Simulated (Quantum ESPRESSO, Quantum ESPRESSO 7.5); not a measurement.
# graphene, 1 layer, rectangular cell: a series in strain along the second axis

Aim: how the results for graphene, 1 layer, rectangular cell change with strain along the second axis.

Main program and level: Quantum ESPRESSO 7.5; plane-wave DFT, PBE, GBRV ultrasoft pseudopotentials.

## 1. Set-up

The cell holds 4 atoms: 4 C. Its edges and angles: a = 2.467 Å, b = 4.273 Å, c = 15.000 Å, α = 90.0°, β = 90.0°, γ = 90.0°. It derives from C. Vacuum lies along c.

Set-up: Cell and atoms are first relaxed; each strained cell is then held, the other axis too, and the atoms relax in it. A periodic run with 15 Å of vacuum in the starting cell gives the vacuum levels, and bands follow along a path.

Members -2, -1, 0, 1 and 2 took the same steps and show in the table alone.

## 2. Relaxing cell and ions of the reference

What the set-up leaves free in this member is relaxed.

The input, ref.relax.in:

```
&control
  prefix = 'ref.relax'
  outdir = './out'
  pseudo_dir = './pseudo'
  nstep = 80
  forc_conv_thr = 0.0004
  calculation = 'vc-relax'
  etot_conv_thr = 1e-06
/
&system
  ibrav = 0
  nat = 4
  ntyp = 1
  ecutwfc = 50
  ecutrho = 250
  occupations = 'smearing'
  smearing = 'fd'
  degauss = 0.004
/
&electrons
  conv_thr = 1e-09
  mixing_beta = 0.4
  electron_maxstep = 120
  mixing_mode = 'plain'
/
&ions
/
&cell
  cell_dofree = '2Dxy'
  press_conv_thr = 0.3
/
ATOMIC_SPECIES
  C   12.0110  c_pbe_v1.2.uspp.F.UPF
CELL_PARAMETERS angstrom
  2.46700000000000 0.00000000000000 0.00000000000000
  0.00000000000000 4.27296934227242 0.00000000000000
  0.00000000000000 0.00000000000000 15.00000000000000
ATOMIC_POSITIONS crystal
  C   0.500000000000 0.166666666600 0.500000000000
  C   0.000000000000 0.333333333400 0.500000000000
  C   0.000000000000 0.666666666700 0.500000000000
  C   0.500000000000 0.833333333400 0.500000000000
K_POINTS automatic
  12 8 1 0 0 0
```

The run is started by

```sh
$ OMP_NUM_THREADS=1 mpirun -n 4 pw.x -nk 4 -in ref.relax.in > ref.relax.out
```

Output:

```text
Program PWSCF v.7.5 starts
[citation notice left out]

     Parallel version (MPI & OpenMP), running on       4 processor cores
     Number of MPI processes:                 4
     Threads/MPI process:                     1

     MPI processes distributed on     1 nodes
[...]
Current dimensions of program PWSCF are:
     Max number of different atomic species (ntypx) = 10
     Max number of k-points (npk) =  40000
     Max angular momentum in pseudopotentials (lmaxx) =  4
     Found identity + (  0.5000 -0.5000  0.0000) symmetry
     This is a supercell, fractional translations are disabled
     Message from routine setup:
     using ibrav=0 with symmetry is DISCOURAGED, use correct ibrav instead

     K-points division:     npool     =       4
     Subspace diagonalization in iterative solution of the eigenvalue problem:
     a serial algorithm will be used

     G-vector sticks info
     --------------------
     sticks:   dense  smooth     PW     G-vecs:    dense   smooth      PW
     Sum         755     597    183                71281    51035    8681

     Using Slab Decomposition

     bravais-lattice index     =            0
     lattice parameter (alat)  =       4.6620  a.u.
     unit-cell volume          =    1067.0550 (a.u.)^3
     number of atoms/cell      =            4
     number of atomic types    =            1
     number of electrons       =        16.00
     number of Kohn-Sham states=           12
     kinetic-energy cutoff     =      50.0000  Ry
     charge density cutoff     =     250.0000  Ry
     scf convergence threshold =      1.0E-09
     mixing beta               =       0.4000
     number of iterations used =            8  plain     mixing
     energy convergence thresh.=      1.0E-06
     force convergence thresh. =      4.0E-04
     press convergence thresh. =      3.0E-01
     Exchange-correlation= SLA  PW   PBE  PBE
                           (   1   4   3   4   0   0   0)
     nstep                     =           80

     celldm(1)=   4.661954  celldm(2)=   0.000000  celldm(3)=   0.000000
     celldm(4)=   0.000000  celldm(5)=   0.000000  celldm(6)=   0.000000

     crystal axes: (cart. coord. in units of alat)
               a(1) = (   1.000000   0.000000   0.000000 )
               a(2) = (   0.000000   1.732051   0.000000 )
               a(3) = (   0.000000   0.000000   6.080259 )

     reciprocal axes: (cart. coord. in units 2 pi/alat)
               b(1) = (  1.000000  0.000000  0.000000 )
               b(2) = (  0.000000  0.577350  0.000000 )
               b(3) = (  0.000000  0.000000  0.164467 )

     PseudoPot. # 1 for C  read from file:
     ./pseudo/c_pbe_v1.2.uspp.F.UPF
     Pseudo is Ultrasoft + core correction, Zval =  4.0
     Generated by new atomic code, or converted to UPF format
     Using radial grid of  721 points,  4 beta functions with:
                l(1) =   0
                l(2) =   0
                l(3) =   1
                l(4) =   1
     Q(r) pseudized with  8 coefficients,  rinner =    1.100   1.100   1.100

     atomic species   valence    mass     pseudopotential
     C                 4.00    12.01100     C ( 1.00)

      8 Sym. Ops., with inversion, found

   Cartesian axes

     site n.     atom                  positions (alat units)
         1        C      tau(   1) = (   0.5000000   0.2886751   3.0401297  )
         2        C      tau(   2) = (   0.0000000   0.5773503   3.0401297  )
         3        C      tau(   3) = (   0.0000000   1.1547005   3.0401297  )
         4        C      tau(   4) = (   0.5000000   1.4433757   3.0401297  )

     number of k points=    35  Fermi-Dirac smearing, width (Ry)=  0.0040
                       cart. coord. in units 2pi/alat
        k(    1) = (   0.0000000   0.0000000   0.0000000), wk =   0.0208333
        k(    2) = (   0.0000000   0.0721688   0.0000000), wk =   0.0416667
        k(    3) = (   0.0000000   0.1443376   0.0000000), wk =   0.0416667
        k(    4) = (   0.0000000   0.2165064   0.0000000), wk =   0.0416667
        k(    5) = (   0.0000000  -0.2886751   0.0000000), wk =   0.0208333
        k(    6) = (   0.0833333   0.0000000   0.0000000), wk =   0.0416667
        k(    7) = (   0.0833333   0.0721688   0.0000000), wk =   0.0833333
        k(    8) = (   0.0833333   0.1443376   0.0000000), wk =   0.0833333
        k(    9) = (   0.0833333   0.2165064   0.0000000), wk =   0.0833333
        k(   10) = (   0.0833333  -0.2886751   0.0000000), wk =   0.0416667
[...]
k(   35) = (  -0.5000000  -0.2886751   0.0000000), wk =   0.0208333

     Dense  grid:    71281 G-vectors     FFT dimensions: (  24,  45, 144)

     Smooth grid:    51035 G-vectors     FFT dimensions: (  24,  40, 128)

     Estimated max dynamical RAM per process >      70.62 MB

     Estimated total dynamical RAM >     230.29 MB

     Initial potential from superposition of free atoms

     starting charge      15.9998, renormalised to      16.0000

     negative rho (up, down):  2.625E-04 0.000E+00
     Starting wfcs are   16 randomized atomic wfcs

     total cpu time spent up to now is        2.2 secs

     per-process dynamical memory:    51.4 Mb

     Self-consistent Calculation

     iteration #  1     ecut=    50.00 Ry     beta= 0.40
     Davidson diagonalization with overlap
     ethr =  1.00E-02,  avg # of iterations =  3.0

     negative rho (up, down):  1.429E-04 0.000E+00

     total cpu time spent up to now is        3.0 secs

     total energy              =     -45.98035139 Ry
     estimated scf accuracy    <       0.37727497 Ry

     iteration #  2     ecut=    50.00 Ry     beta= 0.40
[...]
negative rho (up, down):  1.819E-04 0.000E+00

[...]
total energy              =     -45.94812261 Ry
     estimated scf accuracy    <       0.08217233 Ry

     iteration #  3     ecut=    50.00 Ry     beta= 0.40
[...]
negative rho (up, down):  1.383E-04 0.000E+00

[...]
total energy              =     -45.96286015 Ry
     estimated scf accuracy    <       0.00225921 Ry

     iteration #  4     ecut=    50.00 Ry     beta= 0.40
[...]
negative rho (up, down):  9.919E-05 0.000E+00

[...]
total energy              =     -45.96245196 Ry
     estimated scf accuracy    <       0.00262088 Ry

     iteration #  5     ecut=    50.00 Ry     beta= 0.40
[...]
negative rho (up, down):  5.942E-05 0.000E+00

[...]
total energy              =     -45.96283850 Ry
[...]
The G-vectors are recalculated for the final unit cell
     Results may differ from those at the preceding step.

     G-vector sticks info
     --------------------
     sticks:   dense  smooth     PW     G-vecs:    dense   smooth      PW
     Sum         755     597    183                71217    50971    8681

     Using Slab Decomposition

     bravais-lattice index     =            0
     lattice parameter (alat)  =       4.6620  a.u.
     unit-cell volume          =    1066.4690 (a.u.)^3
     number of atoms/cell      =            4
     number of atomic types    =            1
     number of electrons       =        16.00
     number of Kohn-Sham states=           12
     kinetic-energy cutoff     =      50.0000  Ry
     charge density cutoff     =     250.0000  Ry
     scf convergence threshold =      1.0E-11
     mixing beta               =       0.4000
     number of iterations used =            8  plain     mixing
     press convergence thresh. =      3.0E-01
     Exchange-correlation= SLA  PW   PBE  PBE
                           (   1   4   3   4   0   0   0)

     celldm(1)=   4.661954  celldm(2)=   0.000000  celldm(3)=   0.000000
     celldm(4)=   0.000000  celldm(5)=   0.000000  celldm(6)=   0.000000

     crystal axes: (cart. coord. in units of alat)
               a(1) = (   0.999651   0.000000   0.000000 )
               a(2) = (   0.000000   1.731705   0.000000 )
               a(3) = (   0.000000   0.000000   6.080259 )

     reciprocal axes: (cart. coord. in units 2 pi/alat)
               b(1) = (  1.000350  0.000000  0.000000 )
               b(2) = (  0.000000  0.577466  0.000000 )
               b(3) = (  0.000000  0.000000  0.164467 )

     PseudoPot. # 1 for C  read from file:
     ./pseudo/c_pbe_v1.2.uspp.F.UPF
     Pseudo is Ultrasoft + core correction, Zval =  4.0
     Generated by new atomic code, or converted to UPF format
     Using radial grid of  721 points,  4 beta functions with:
                l(1) =   0
                l(2) =   0
                l(3) =   1
                l(4) =   1
     Q(r) pseudized with  8 coefficients,  rinner =    1.100   1.100   1.100

     atomic species   valence    mass     pseudopotential
     C                 4.00    12.01100     C ( 1.00)

      8 Sym. Ops., with inversion, found

   Cartesian axes

     site n.     atom                  positions (alat units)
         1        C      tau(   1) = (   0.4998253   0.2886627   3.0401297  )
         2        C      tau(   2) = (   0.0000000   0.5771895   3.0401297  )
         3        C      tau(   3) = (   0.0000000   1.1545153   3.0401297  )
         4        C      tau(   4) = (   0.4998253   1.4430421   3.0401297  )

     number of k points=    35  Fermi-Dirac smearing, width (Ry)=  0.0040
                       cart. coord. in units 2pi/alat
        k(    1) = (   0.0000000   0.0000000   0.0000000), wk =   0.0208333
        k(    2) = (   0.0000000   0.0721832   0.0000000), wk =   0.0416667
        k(    3) = (   0.0000000   0.1443664   0.0000000), wk =   0.0416667
        k(    4) = (   0.0000000   0.2165496   0.0000000), wk =   0.0416667
        k(    5) = (   0.0000000  -0.2887328   0.0000000), wk =   0.0208333
        k(    6) = (   0.0833625   0.0000000   0.0000000), wk =   0.0416667
        k(    7) = (   0.0833625   0.0721832   0.0000000), wk =   0.0833333
        k(    8) = (   0.0833625   0.1443664   0.0000000), wk =   0.0833333
        k(    9) = (   0.0833625   0.2165496   0.0000000), wk =   0.0833333
        k(   10) = (   0.0833625  -0.2887328   0.0000000), wk =   0.0416667
[...]
k(   35) = (  -0.5001748  -0.2887328   0.0000000), wk =   0.0208333

     Dense  grid:    71217 G-vectors     FFT dimensions: (  24,  45, 144)

     Smooth grid:    50971 G-vectors     FFT dimensions: (  24,  40, 128)

     Estimated max dynamical RAM per process >      71.12 MB

     Estimated total dynamical RAM >     232.31 MB

     Initial potential from superposition of free atoms

     starting charge      15.9998, renormalised to      16.0000

     negative rho (up, down):  2.622E-04 0.000E+00
     Starting wfcs are   16 randomized atomic wfcs

     total cpu time spent up to now is       18.5 secs

     per-process dynamical memory:    51.9 Mb

     Self-consistent Calculation

     iteration #  1     ecut=    50.00 Ry     beta= 0.40
     Davidson diagonalization with overlap
     c_bands:  1 eigenvalues not converged
     c_bands:  2 eigenvalues not converged
     c_bands:  2 eigenvalues not converged
     c_bands:  2 eigenvalues not converged
     ethr =  1.00E-06,  avg # of iterations = 16.4

     negative rho (up, down):  1.452E-04 0.000E+00

     total cpu time spent up to now is       20.8 secs

     total energy              =     -45.97122020 Ry
     estimated scf accuracy    <       0.40401016 Ry

[...]
iteration # 10     ecut=    50.00 Ry     beta= 0.40
[...]
negative rho (up, down):  2.219E-05 0.000E+00

[...]
End of self-consistent calculation

          k = 0.0000 0.0000 0.0000 (  6343 PWs)   bands (ev):

   -21.2264 -15.9937 -14.9562  -9.3435  -8.1541  -4.7808  -4.7752  -4.0939
    -0.0500   1.5236   2.4180   2.8626

          k = 0.0000 0.0722 0.0000 (  6370 PWs)   bands (ev):

   -21.1343 -16.8743 -13.9388  -9.2334  -8.0627  -5.1492  -4.9767  -4.6139
     0.6129   1.6489   2.5444   2.9901

          k = 0.0000 0.1444 0.0000 (  6406 PWs)   bands (ev):

   -20.8584 -17.9808 -12.4294  -8.9045  -7.7927  -6.1555  -5.6418  -5.4824
     2.0250   2.0551   2.9232   3.3728

          k = 0.0000 0.2165 0.0000 (  6374 PWs)   bands (ev):

   -20.4006 -18.9540 -10.8103  -8.3623  -7.5597  -7.3583  -6.6936  -6.1328
     2.6515   3.5525   3.7438   4.0104

          k = 0.0000-0.2887 0.0000 (  6366 PWs)   bands (ev):

   -19.7640 -19.7640  -9.1572  -9.1572  -7.6178  -7.6178  -6.7879  -6.7879
     3.5270   3.5270   4.4157   4.4157

          k = 0.0834 0.0000 0.0000 (  6375 PWs)   bands (ev):

   -21.1035 -15.8884 -14.8526  -9.1966  -8.6787  -5.2652  -5.0428  -3.9442
    -0.0905   1.6908   2.5866   3.0327

[...]
the Fermi energy is    -1.7326 ev

!    total energy              =     -45.96284463 Ry
     estimated scf accuracy    <          6.2E-12 Ry
     smearing contrib. (-TS)   =      -0.00023097 Ry
     internal energy E=F+TS    =     -45.96261366 Ry

     The total energy is F=E-TS. E is the sum of the following terms:
     one-electron contribution =    -314.33672657 Ry
     hartree contribution      =     159.96513072 Ry
     xc contribution           =     -14.53139813 Ry
     ewald contribution        =     122.94038032 Ry

     convergence has been achieved in  10 iterations

     negative rho (up, down):  2.219E-05 0.000E+00

     Forces acting on atoms (cartesian axes, Ry/au):

     atom    1 type  1   force =     0.00000000   -0.00002346    0.00000000
     atom    2 type  1   force =     0.00000000    0.00002397    0.00000000
     atom    3 type  1   force =     0.00000000   -0.00002397    0.00000000
     atom    4 type  1   force =     0.00000000    0.00002346    0.00000000

     Total force =     0.000047     Total SCF correction =     0.000001

     Computing stress (Cartesian axis) and pressure

     negative rho (up, down):  2.219E-05 0.000E+00
          total   stress  (Ry/bohr**3)                   (kbar)     P=       -0.04
  -0.00000041   0.00000000   0.00000000           -0.06        0.00        0.00
   0.00000000   0.00000037   0.00000000            0.00        0.05        0.00
   0.00000000   0.00000000  -0.00000082            0.00        0.00       -0.12

[...]
=------------------------------------------------------------------------------=
   JOB DONE.
=------------------------------------------------------------------------------=
```

Wall time 29 s (4 MPI ranks of Intel Xeon Platinum 8488C (Sapphire Rapids), shared host); peak memory 0.41 GiB.

Little changed from the start: no atom moved by 0.005 Å and no cell edge by 0.1 %.

 The last row is no step: it is a fresh SCF in the final cell with a new plane-wave basis, +0 meV from the row before.

Read from the output:

```
free energy             : -625.3564 eV
energy at zero smearing : -625.3548 eV
Fermi energy            : -1.733 eV
```

(Part 1 of 5 ends here.)

[Logs are printed without paths, hosts, clocks, repeated set-up lines and the standing remarks that a program may print on its own settings, such as how far it seeks lower states.]

[Hosts, paths, dates, database ids (printed as entryN), source tags and the programs' standing remarks are cut or masked in the printed files.]

[Maps of the electrostatic potential energy from the unnamed code leave out the sawtooth potential of an applied field or a dipole correction, so their vacuum need not be flat; planar profiles and work functions include it.]
